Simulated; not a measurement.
Theory: DFT PBE, scalar-relativistic, plane waves, PAW. Settings: cutoff 420 eV, Γ-centred meshes spaced at most about 0.3 Å⁻¹, and about 0.25 Å⁻¹ or finer for metals (2π included), Gaussian smearing. No spin polarisation.

All energies are static (0 K, no zero-point motion).

Compare these two cells of In2GeO3, each relaxed at this level.

A. Space group C2/m (No. 12), monoclinic, a = 5.374 Å, b = 9.314 Å, c = 7.609 Å, β = 103.7°. In on a site of symmetry 2/m has 6 O at 2.21 Å; In on a second site of symmetry 2/m has 2 O at 2.69 Å and 6 In at 3.08–3.12 Å; In on a site of symmetry 2 has 2 O at 2.68 Å and 6 In at 3.08–3.16 Å; Ge has 6 O at 1.99 Å; O on a site of symmetry 1 has 2 Ge at 1.99 Å, 1 In at 2.21 Å, 1 O at 2.50 Å and 1 In at 2.68 Å; 1 more site not described.

B. Space group Cmcm (No. 63), orthorhombic, a = 14.398 Å, b = 5.154 Å, c = 5.455 Å. In is surrounded by 3 O at 2.45–2.47 Å; Ge has 1 O at 1.74 Å and 4 O at 1.94 Å; O on a site of symmetry m2m has 1 Ge at 1.74 Å and 2 In at 2.47 Å; around O on a site of symmetry 2 lie 2 Ge at 1.94 Å, 2 In at 2.45 Å and 1 O at 2.45 Å.

Question: Which form is favoured at zero pressure, and by what margin per atom?

Answer: A is lower, by 22 meV/atom. A has space group C2/m (No. 12), 15.4 Å³/atom and no gap on its mesh; B has space group Cmcm (No. 63), 16.9 Å³/atom and no gap. Counting O atoms around Ge and In (those within 1.25 times the shortest such distance or 1.15 times the sum of covalent radii, 1.27 where that leaves under three; a plus sign parts nearer from farther groups; the shortest distance is added where it exceeds 1.18 times the sum of covalent radii; a slash parts the counts of unlike sites), A has In 2 from 2.7 Å/6, Ge 6 and B has In 3, Ge 1+4. Both come from invented guesses. The lowest form computed isn't among them: it has space group Cmc2_1 (No. 36), 18.4 Å³/atom and lies 35 meV/atom below the best shown.

The k mesh leaves some 4 meV/atom of noise in the energy of each metallic cell. No dispersion correction is applied, so the spacing and binding between layers, chains or molecules are poorly described (Cmcm), and this can change margins and order among such cells. Cells relaxed within their symmetry can be saddle points. Some structure types and database cells were kept out of the candidates from the start, so a known form may be missing.
